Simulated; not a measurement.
Level of theory: DFT PBE, scalar-relativistic, plane waves, PAW. Settings: cutoff 420 eV, Γ-centred meshes spaced at most about 0.3 Å⁻¹, and about 0.25 Å⁻¹ or finer for metals (2π included), Gaussian smearing. No spin polarisation.

Energies over the elements count from the elements' standard structures at the same level, with no fitted energy shifts.

These are static total energies at zero pressure. Only the structures computed here compete, so a lower one can exist. No dispersion correction is applied, so the spacing and binding between layers, chains or molecules are poorly described. An odd number of electrons in the primitive cell allows no gap without spin; a larger cell or a magnetic state could open one. The reference form of Se is held partly by dispersion forces, which this level lacks.

A search for GaSe2 gave 5 distinct relaxed structures. Coordination counts Se atoms around Ga (those within 1.25 times the shortest such distance or 1.15 times the sum of covalent radii, 1.27 where that leaves under three; the shortest distance is added where it exceeds 1.18 times the sum of covalent radii). Cells relaxed within their symmetry can be saddle points.

**Question.** Which structure of GaSe2 came out lowest?

**Answer.** The one with space group P-3m1 (No. 164), reached from: VBr2 type (P-3m1). It has a = 3.503 Å, c = 7.466 Å, 26.5 Å³/atom, no gap on the mesh. Around Ga lie 6 Se at 2.59 Å; Se has 3 Ga at 2.59 Å. Its energy over the elements is −0.20 eV/atom. It lies below the elements, which doesn't yet make it stable against other compounds or structures. An observed structure of this formula, if there is one, may be missing.

```yaml
crystal:
  lattice:
    - [3.50333, 0.00000, 0.00000]
    - [-1.75166, 3.03397, 0.00000]
    - [0.00000, 0.00000, 7.46624]
  atoms:
    - { symbol: Ga, position: [0.00000, 0.00000, 0.00000] }
    - { symbol: Se, position: [0.33333, 0.66667, 0.21671] }
    - { symbol: Se, position: [0.66667, 0.33333, 0.78329] }
```

**Question.** How much higher is the Fm-3m structure with 22.9 Å³/atom and coordination Ga 8 (reached from: K2Te type (Fm-3m))?

**Answer.** 0.37 eV/atom. It has the fluorite type. It has no gap on its mesh.

**Question.** How much higher is the Fd-3m structure with 23.9 Å³/atom and coordination Ga 12 from 3.4 Å (reached from: LaPt2 type (Fd-3m))?

**Answer.** 0.48 eV/atom. It has no gap on its mesh.

Some structure types and database cells were kept out of the candidates from the start, so a known form may be missing.
